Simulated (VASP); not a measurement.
# CaH (P4/mmm) in VASP: a series of runs

Runs on CaH. Level: PBE. Tasks: relaxation of cell and atoms, single point.

All numbers are computed with VASP 6.6.1; they aren't measurements. Logs are shortened: lines on timing, memory, paths and dates and some standing lists are left out, and cuts for length are marked.

### 1 The crystal as given

It takes space group P4/mmm (No. 123, tetragonal). Conventional cell: a = 3.241 Å, b = 3.241 Å, c = 7.385 Å, α = 90.00°, β = 90.00°, γ = 90.00°. Ca (site symmetry 4/mmm) is surrounded by 6 Ca at 3.24 to 3.69 Å and 8 H at 3.41 Å. Around Ca (site symmetry 4/mmm) lie 8 H at 2.57 Å. H (site symmetry 4mm) is surrounded by 1 H at 2.33 Å and 4 Ca at 2.57 Å.

The cell was built by a generator and needn't be a form met in nature.

### 2 Relaxation of cell and atoms, PBE

File INCAR:

```
ALGO = Normal
EDIFF = 1E-7
EDIFFG = -0.04
ENCUT = 600
GGA = PE
IBRION = 2
ISIF = 3
ISMEAR = 0
LASPH = True
LCHARG = False
LREAL = False
LWAVE = False
NELM = 100
NSW = 90
PREC = Accurate
SIGMA = 0.1
```

File KPOINTS:

```
k-points
0
Gamma
  6 6 4
```

File POSCAR:

```
CaH
1.0
    3.2409558565      0.0000000000      0.0000000000
    0.0000000000      3.2409558565      0.0000000000
    0.0000000000      0.0000000000      7.3846195365
Ca H
2 2
Direct
    0.5000000000      0.5000000000      0.0000000000
    0.5000000000      0.5000000000      0.5000000000
    0.0000000000      0.0000000000      0.6574715115
    0.0000000000      0.0000000000      0.3425284885
```

Potentials or basis: VASP PAW PBE potentials, release 64 (Ca_sv, H).

Started as:

```bash
> cat potpaw_PBE.64/Ca_sv/POTCAR potpaw_PBE.64/H/POTCAR > POTCAR
> mpirun -np 1 vasp_std > vasp.out
```

OUTCAR:

```text
EDIFF = 1E-7
   EDIFFG = -0.04
   ENCUT = 600
   GGA = PE
   IBRION = 2
   ISIF = 3
   ISMEAR = 0
   LASPH = True
   LREAL = False
   NELM = 100
   NSW = 90
   PREC = Accurate

 ion  position               nearest neighbor table
   1  0.500  0.500  0.000-
   2  0.500  0.500  0.500-
   3  0.000  0.000  0.657-
   4  0.000  0.000  0.343-

  LATTYP: Found a simple tetragonal cell.
 ALAT       =     3.2409558565
 C/A-ratio  =     2.2785313542

  Lattice vectors:

 A1 = (   3.2409558565,   0.0000000000,   0.0000000000)
 A2 = (   0.0000000000,   3.2409558565,   0.0000000000)
 A3 = (   0.0000000000,   0.0000000000,   7.3846195365)

Analysis of symmetry for initial positions (statically):
=====================================================================
 Subroutine PRICEL returns:
 Original cell was already a primitive cell.

 Routine SETGRP: Setting up the symmetry group for a
 simple tetragonal supercell.

 Subroutine GETGRP returns: Found 16 space group operations
 (whereof 16 operations were pure point group operations)
 out of a pool of 16 trial point group operations.

The static configuration has the point symmetry D_4h.

Analysis of symmetry for dynamics (positions and initial velocities):
=====================================================================
 Subroutine PRICEL returns:
 Original cell was already a primitive cell.

 Routine SETGRP: Setting up the symmetry group for a
 simple tetragonal supercell.

 Subroutine GETGRP returns: Found 16 space group operations
 (whereof 16 operations were pure point group operations)
 out of a pool of 16 trial point group operations.

The dynamic configuration has the point symmetry D_4h.

 Subroutine INISYM returns: Found 16 space group operations
 (whereof 16 operations are pure point group operations),
 and found     1 'primitive' translations

----------------------------------------------------------------------------------------

                                     Primitive cell

  volume of cell :      77.5665

  direct lattice vectors                    reciprocal lattice vectors
     3.240955856  0.000000000  0.000000000     0.308550947  0.000000000  0.000000000
     0.000000000  3.240955856  0.000000000     0.000000000  0.308550947  0.000000000
     0.000000000  0.000000000  7.384619536     0.000000000  0.000000000  0.135416591

  length of vectors
     3.240955856  3.240955856  7.384619536     0.308550947  0.308550947  0.135416591

  position of ions in fractional coordinates (direct lattice)
     0.500000000  0.500000000  0.000000000
     0.500000000  0.500000000  0.500000000
     0.000000000  0.000000000  0.657471511
     0.000000000  0.000000000  0.342528489

  ion indices of the primitive-cell ions
   primitive index   ion index
                 1           1
                 2           2
                 3           3
                 4           4

----------------------------------------------------------------------------------------

 KPOINTS: k-points

Automatic generation of k-mesh.
 Grid dimensions read from file:
 generate k-points for:    6    6    4

 Generating k-lattice:

  Cartesian coordinates                     Fractional coordinates (reciprocal lattice)
     0.051425158  0.000000000  0.000000000     0.166666667  0.000000000  0.000000000
     0.000000000  0.051425158  0.000000000     0.000000000  0.166666667  0.000000000
     0.000000000  0.000000000  0.033854148     0.000000000  0.000000000  0.250000000

  Length of vectors
     0.051425158  0.051425158  0.033854148

  Shift w.r.t. Gamma in fractional coordinates (k-lattice)
     0.000000000  0.000000000  0.000000000

 Subroutine IBZKPT returns following result:
 ===========================================

 Found     30 irreducible k-points:

 Following reciprocal coordinates:
            Coordinates               Weight
  0.000000  0.000000  0.000000      1.000000
  0.166667  0.000000  0.000000      4.000000
  0.333333  0.000000  0.000000      4.000000
  0.500000  0.000000  0.000000      2.000000
  0.166667  0.166667  0.000000      4.000000
  0.333333  0.166667  0.000000      8.000000
[... 16 lines left out ...]
  0.333333  0.000000  0.500000      4.000000
  0.500000  0.000000  0.500000      2.000000
 [... further k-points ...]
   k-points           NKPTS =     30   k-points in BZ     NKDIM =     30   number of bands    NBANDS=     15
   number of dos      NEDOS =    301   number of ions     NIONS =      4
   total plane-waves  NPLWV =  47040
   dimension x,y,z NGX =    28 NGY =   28 NGZ =   60
   dimension x,y,z NGXF=    56 NGYF=   56 NGZF=  120
   ions per type =               2   2
   NGX,Y,Z   is equivalent  to a cutoff of  14.36, 14.36, 13.51 a.u.
   NGXF,Y,Z  is equivalent  to a cutoff of  28.73, 28.73, 27.01 a.u.
 SYSTEM =  unknown system
   PREC   = accura    normal or accurate (medium, high low for compatibility)
   ISTART =      0    job   : 0-new  1-cont  2-samecut
   ICHARG =      2    charge: 1-file 2-atom 10-const
   ISPIN  =      1    spin polarized calculation?
   LNONCOLLINEAR =      F non collinear calculations
   LSORBIT =      F    spin-orbit coupling
   LASPH  =      T    aspherical Exc in radial PAW
   ENCUT  =  600.0 eV  44.10 Ry    6.64 a.u.   6.47  6.47 14.75*2*pi/ulx,y,z
   NELM   =    100;   NELMIN=  2; NELMDL= -5     # of ELM steps
   EDIFF  = 0.1E-06   stopping-criterion for ELM
   LREAL  =      F    real-space projection
   EDIFFG = -.4E-01   stopping-criterion for IOM
   NSW    =     90    number of steps for IOM
   IBRION =      2    ionic relax: 0-MD 1-quasi-New 2-CG
   NFREE  =      1    steps in history (QN), initial steepest desc. (CG)
   ISIF   =      3    stress and relaxation
   ISYM   =      2    0-nonsym 1-usesym 2-fastsym
   POTIM  = 0.5000    time-step for ionic-motion
   TEBEG  =    0.0;   TEEND  =   0.0 temperature during run
   PSTRESS=    0.0 pullay stress
   NELECT =      22.0000    total number of electrons
   NUPDOWN=      -1.0000    fix difference up-down
   EMIN   =  10.00;   EMAX   =-10.00  energy-range for DOS
   EFERMI =   0.00;   METHOD = LEGACY
   ISMEAR =     0;   SIGMA  =   0.10  broadening in eV -4-tet -1-fermi 0-gaus
   EFERMI_NEDOS =   21; number of points for ismear=-14 and -15
   IALGO  =     38    algorithm
   IMIX   =      4    mixing-type and parameters
     AMIX     =   0.40;   BMIX     =  1.00
     AMIX_MAG =   1.60;   BMIX_MAG =  1.00
  volume/ion in A,a.u.               =      19.39       130.86
  Fermi-wavevector in a.u.,A,eV,Ry     =   1.075617  2.032621 15.741283  1.156952
  Thomas-Fermi vector in A             =   2.211478
   LORBIT       =      0    0 simple, 1 ext, 2 COOP (PROOUT), +10 PAW based schemes
   GGA     = PE    functional components
   LHFCALC =     F    Hartree Fock is set to
   AEXX    =    0.0000 exact exchange contribution
   IVDW    =     0    specifies the selected vdW correction
   LEPSILON=     F    determine dielectric tensor
   LRPA    =     F    only Hartree local field effects (RPA)
 conjugate gradient relaxation of ions
 non-spin polarized calculation
 Gauss-broadening in eV      SIGMA  =   0.10
  energy-cutoff  :      600.00
  volume of cell :       77.57
 maximum number of plane-waves:      2653
 NGX is ok and might be reduce to    28
   NGX = 13   NGY = 13   NGZ = 29

--------------------------------------- Ionic step        1  -------------------------------------------

 number of electron      22.0000005 magnetization

 Free energy of the ion-electron system (eV)
  ---------------------------------------------------
  ext. energy  EPLUGINS =         0.00000000
  ---------------------------------------------------
  free energy    TOTEN  =       -10.13910948 eV

  energy without entropy =      -10.13006503  energy(sigma->0) =      -10.13458725

------------------------ aborting loop because EDIFF is reached ----------------------------------------

  FORCE on cell =-STRESS in cart. coord.  units (eV):
  Direction    XX          YY          ZZ          XY          YZ          ZX
  --------------------------------------------------------------------------------------
  -------------------------------------------------------------------------------------
  Total       -0.1227907     -0.1227907      0.4531393      0.0000000      0.0000000      0.0000000
  in kB       -2.5363057     -2.5363057      9.3598296      0.0000000      0.0000000      0.0000000
  external PRESSURE =       1.4290728 kB  Pullay stress =       0.0000000 kB
[... 289 lines left out ...]
  energy  without entropy=      -10.1471722578  energy(sigma->0) =      -10.15080816

--------------------------------------- Ionic step        9  -------------------------------------------

 number of electron      22.0000005 magnetization

 Free energy of the ion-electron system (eV)
  ---------------------------------------------------
  ext. energy  EPLUGINS =         0.00000000
  ---------------------------------------------------
  free energy    TOTEN  =       -10.15551699 eV

  energy without entropy =      -10.14870327  energy(sigma->0) =      -10.15211013

 E-fermi :   2.7039     XC(G=0):  -8.2235

 val. band max:        2.6817051045   @ k =   0.1667   0.0000   0.5000
 cond. band min:       2.7156351548   @ k =   0.5000   0.3333   0.5000
 fundamental gap:      0.0339300503
 Fermi energy:         2.7038529372

 k-point     1 :       0.0000    0.0000    0.0000
  band No.  band energies     occupation
      1     -39.6220      2.00000
      2     -39.4931      2.00000
      3     -20.7255      2.00000
      4     -20.4875      2.00000
      5     -20.3555      2.00000
      6     -20.3555      2.00000
      7     -20.2850      2.00000
      8     -20.2850      2.00000
      9      -3.9903      2.00000
     10      -1.3575      2.00000
     11      -0.1815      2.00000
     12       2.9517      0.00046
     13       3.2423      0.00000
     14       3.4597      0.00000
     15       5.7023      0.00000
[... 397 lines left out ...]
 k-point    24 :       0.5000    0.0000    0.5000
  band No.  band energies     occupation
      1     -39.5710      2.00000
      2     -39.4410      2.00000
      3     -20.8165      2.00000
      4     -20.7644      2.00000
      5     -20.6632      2.00000
      6     -20.4329      2.00000
      7     -20.3143      2.00000
      8     -20.2416      2.00000
      9      -1.8047      2.00000
     10      -0.8394      2.00000
     11       2.0752      2.00000
     12       2.2971      2.00000
     13       3.4045      0.00000
     14       3.9962      0.00000
     15       4.0962      0.00000

 [... further k-points ...]
[... 5 lines left out ...]
  --------------------------------------------------------------------------------------
  -------------------------------------------------------------------------------------
  Total        0.0229907      0.0229907      0.0137017      0.0000000     -0.0000000      0.0000000
  in kB        0.4578967      0.4578967      0.2728921      0.0000000     -0.0000000      0.0000000
  external PRESSURE =       0.3962285 kB  Pullay stress =       0.0000000 kB
[... 19 lines left out ...]
  FREE ENERGIE OF THE ION-ELECTRON SYSTEM (eV)
  ---------------------------------------------------
  free  energy   TOTEN  =       -10.1555169946 eV

  energy  without entropy=      -10.1487032725  energy(sigma->0) =      -10.15211013

 reached required accuracy - stopping structural energy minimisation
```

Run time: 4.8 min. Hardware: 1 thread of Intel Xeon Platinum 8488C (Sapphire Rapids), shared host; peak memory 0.22 GiB.

Results:

| Quantity | Value |
| --- | --- |
| Free energy | -10.1555 eV |
| Relaxed volume | 20.11 Å³/atom |
| Relaxed cell | a = 3.218 Å, b = 3.218 Å, c = 7.767 Å, α = 90.00°, β = 90.00°, γ = 90.00° |
| Space group after relaxing (to 0.05 Å) | P4/mmm (No. 123) |
| Energy gained by relaxing | 4.1 meV/atom |
| Ionic steps | 9 |
| Pressure after relaxing | 0.0 GPa |
| Largest force after relaxing | 0.009 eV/Å |
| Band gap on the k mesh | none (metal or under the smearing width) |

Forces on the atoms (eV/Å):
```
Ca   0.000  0.000  0.000
Ca   0.000  0.000  0.000
H    0.000  0.000  0.009
H    0.000  0.000 -0.009
```

Step by step:
```csv
step,energy change (eV),largest force (eV/Å),pressure (GPa),volume (Å³)
1,0.0000,0.0548,0.14,77.57
2,-0.0028,0.0651,0.14,77.76
3,-0.0078,0.0962,0.14,78.33
4,-0.0038,0.1555,0.21,79.40
5,-0.0087,0.1122,0.15,78.62
6,-0.0114,0.0941,0.04,79.20
7,-0.0152,0.0411,-0.22,80.79
8,-0.0153,0.0310,-0.27,81.08
9,-0.0164,0.0092,0.04,80.44
```

Final structure:
```yaml
crystal:
  lattice:
    - [3.21822, 0.00000, 0.00000]
    - [0.00000, 3.21822, 0.00000]
    - [0.00000, 0.00000, 7.76718]
  atoms:
    - { symbol: Ca, position: [0.50000, 0.50000, 0.00000] }
    - { symbol: Ca, position: [0.50000, 0.50000, 0.50000] }
    - { symbol: H, position: [0.00000, 0.00000, 0.64612] }
    - { symbol: H, position: [0.00000, 0.00000, 0.35388] }
```

### 3 Single point, PBE

This run uses another cell than the first one, of 15.76 Å³/atom, 0.813 times its volume.

File INCAR:

```
  PREC = Accurate
  ENCUT = 520
  EDIFF = 1E-6
  ISMEAR = 0
  SIGMA = 0.1
  LREAL = F
  LASPH = T
  NELM = 100
  ALGO = Fast
  ISIF = 2
  LWAVE = F
  LCHARG = T
  GGA = PE
  LELF = T
  LVHAR = T
  NBANDS = 19
```

File KPOINTS:

```
Automatic mesh
0
Gamma
  6 4 4
```

File POSCAR:

```
CaH
1.0
    2.8227844100      0.0000000000      0.0000000000
    0.0000000000      3.8062893300      0.0000000000
    0.0000000000      0.0000000000      5.8666991400
Ca H
2 2
Direct
    0.5000000000      0.5000000000      0.0000000000
    0.5000000000      0.5000000000      0.5000000000
    0.0000000000      0.0000000000      0.5959621500
    0.0000000000      0.0000000000      0.4040378500
```

Potentials or basis: VASP PAW PBE potentials, release 64 (Ca_sv, H).

Started as:

```bash
> cat potpaw_PBE.64/Ca_sv/POTCAR potpaw_PBE.64/H/POTCAR > POTCAR
> mpirun -np 1 vasp_std > vasp.out
```

OUTCAR:

```text
PREC = Accurate
   ENCUT = 520
   EDIFF = 1E-6
   ISMEAR = 0
   LREAL = F
   LASPH = T
   NELM = 100
   ISIF = 2
   GGA = PE

 ion  position               nearest neighbor table
   1  0.500  0.500  0.000-   2 2.93   2 2.93
   2  0.500  0.500  0.500-   1 2.93   1 2.93
   3  0.000  0.000  0.596-
   4  0.000  0.000  0.404-

  LATTYP: Found a simple orthorhombic cell.
 ALAT       =     2.8227844100
 B/A-ratio  =     1.3484165906
[... 203 lines left out ...]
      6     -18.4167      2.00000
[... 505 lines left out ...]
      6     -18.9015      2.00000
[... 11 lines left out ...]
     18       8.9373      0.00000
     19       8.9740      0.00000

 [... further k-points ...]
[... 5 lines left out ...]
  --------------------------------------------------------------------------------------
  -------------------------------------------------------------------------------------
  Total        6.7318727     -2.2491624      5.9899768      0.0000000      0.0000000      0.0000000
  in kB      171.1091183    -57.1686682    152.2517859      0.0000000      0.0000000      0.0000000
  external PRESSURE =      88.7307453 kB  Pullay stress =       0.0000000 kB

 VOLUME and BASIS-vectors are now :
 -----------------------------------------------------------------------------
  energy-cutoff  :      520.00
  volume of cell :       63.03
      direct lattice vectors                 reciprocal lattice vectors
     2.822784410  0.000000000  0.000000000     0.354260140  0.000000000  0.000000000
     0.000000000  3.806289330  0.000000000     0.000000000  0.262723065  0.000000000
     0.000000000  0.000000000  5.866699140     0.000000000  0.000000000  0.170453602

 POSITION                                       TOTAL-FORCE (eV/Angst)
 -----------------------------------------------------------------------------------
      1.41139      1.90314      0.00000         0.000000      0.000000      0.000000
      1.41139      1.90314      2.93335         0.000000      0.000000      0.000000
      0.00000      0.00000      3.49633         0.000000      0.000000      0.140836
      0.00000      0.00000      2.37037        -0.000000     -0.000000     -0.140836
 -----------------------------------------------------------------------------------
    total drift:                                0.000000     -0.000000     -0.000000

  FREE ENERGIE OF THE ION-ELECTRON SYSTEM (eV)
  ---------------------------------------------------
  free  energy   TOTEN  =        -8.3821240400 eV

  energy  without entropy=       -8.3684908462  energy(sigma->0) =       -8.37530744
```

OSZICAR:

```text
N       E                     dE             d eps       ncg     rms          rms(c)
DAV:   1     0.194348845318E+03    0.19435E+03   -0.11237E+04  1368   0.111E+03
DAV:   2     0.282159746655E+01   -0.19153E+03   -0.18848E+03  1469   0.332E+02
DAV:   3    -0.854599494400E+01   -0.11368E+02   -0.11127E+02  2658   0.613E+01
DAV:   4    -0.883674052392E+01   -0.29075E+00   -0.28707E+00  1740   0.104E+01
DAV:   5    -0.884851754349E+01   -0.11777E-01   -0.11720E-01  2235   0.132E+00    0.417E+00
RMM:   6    -0.847245843721E+01    0.37606E+00   -0.28494E-01  1735   0.251E+00    0.255E+00
RMM:   7    -0.839477158362E+01    0.77687E-01   -0.12162E-01  1725   0.225E+00    0.128E+00
RMM:   8    -0.838080804845E+01    0.13964E-01   -0.87771E-02  1882   0.185E+00    0.243E-01
RMM:   9    -0.838127636594E+01   -0.46832E-03   -0.17126E-02  1962   0.902E-01    0.761E-02
RMM:  10    -0.838182332131E+01   -0.54696E-03   -0.56529E-03  2117   0.393E-01    0.892E-02
RMM:  11    -0.838199501072E+01   -0.17169E-03   -0.15218E-03  2243   0.153E-01    0.774E-02
RMM:  12    -0.838220310019E+01   -0.20809E-03   -0.91746E-04  1925   0.238E-01    0.129E-01
RMM:  13    -0.838210822766E+01    0.94873E-04   -0.37437E-04  1932   0.111E-01    0.326E-02
RMM:  14    -0.838211493583E+01   -0.67082E-05   -0.17650E-04  2122   0.531E-02    0.359E-03
RMM:  15    -0.838212137582E+01   -0.64400E-05   -0.44208E-05  2002   0.238E-02    0.699E-03
RMM:  16    -0.838212225370E+01   -0.87788E-06   -0.22797E-05  1918   0.191E-02    0.100E-03
RMM:  17    -0.838212366209E+01   -0.14084E-05   -0.90017E-06  1655   0.104E-02    0.108E-03
RMM:  18    -0.838212403999E+01   -0.37790E-06   -0.42340E-06  1488   0.736E-03
   1 F= -.83821240E+01 E0= -.83753074E+01  d E =-.136332E-01
```

It took 55 s on 1 thread of Intel Xeon Platinum 8488C (Sapphire Rapids), shared host; peak memory 0.19 GiB.

Results:

| Property | Result |
| --- | --- |
| Free energy | -8.3821 eV |
| Pressure | 8.9 GPa |
| Largest force | 0.141 eV/Å |
| Band gap on the k mesh | none (metal or under the smearing width) |

Forces on the atoms (eV/Å):
```
Ca   0.000  0.000  0.000
Ca   0.000  0.000  0.000
H    0.000  0.000  0.141
H    0.000  0.000 -0.141
```

Stress tensor (GPa, compression positive):
```
17.11  0.00  0.00
 0.00 -5.72  0.00
 0.00  0.00 15.23
```

Levels at points of the mesh, in eV from the Fermi level:
| k point | band 7 | band 8 | band 9 | band 10 | band 11 | band 12 | band 13 | band 14 | band 15 | band 16 |
| --- | --- | --- | --- | --- | --- | --- | --- | --- | --- | --- |
| (0.00, 0.00, 0.00) | -22.29 | -22.02 | -9.03 | -2.72 | -2.00 | -0.12 | 0.29 | 1.05 | 1.26 | 4.04 |
| (0.50, 0.00, 0.00) | -22.36 | -22.14 | -6.87 | -2.46 | -0.79 | 0.74 | 1.33 | 1.97 | 2.16 | 2.16 |
| (0.00, 0.50, 0.00) | -22.28 | -22.01 | -7.86 | -2.86 | -2.43 | 0.40 | 0.47 | 0.48 | 2.47 | 3.60 |
| (0.50, 0.50, 0.00) | -22.47 | -22.14 | -7.64 | -1.26 | -0.20 | 0.86 | 0.87 | 1.20 | 2.33 | 2.62 |
| (0.00, 0.00, 0.50) | -22.33 | -22.02 | -8.91 | -3.97 | 0.00 | 0.33 | 0.78 | 0.83 | 2.35 | 2.44 |
| (0.50, 0.00, 0.50) | -22.49 | -22.37 | -6.88 | -1.87 | 0.10 | 0.21 | 0.91 | 1.01 | 1.60 | 2.80 |
| (0.00, 0.50, 0.50) | -22.32 | -22.02 | -7.86 | -2.93 | -1.21 | -0.96 | 1.15 | 1.35 | 1.49 | 2.75 |
| (0.50, 0.50, 0.50) | -22.48 | -22.47 | -7.61 | -1.08 | -0.04 | 0.04 | 1.46 | 1.72 | 2.76 | 2.99 |

Caveat: the k mesh is coarse (spacing up to 0.41 Å⁻¹), so the values aren't converged.
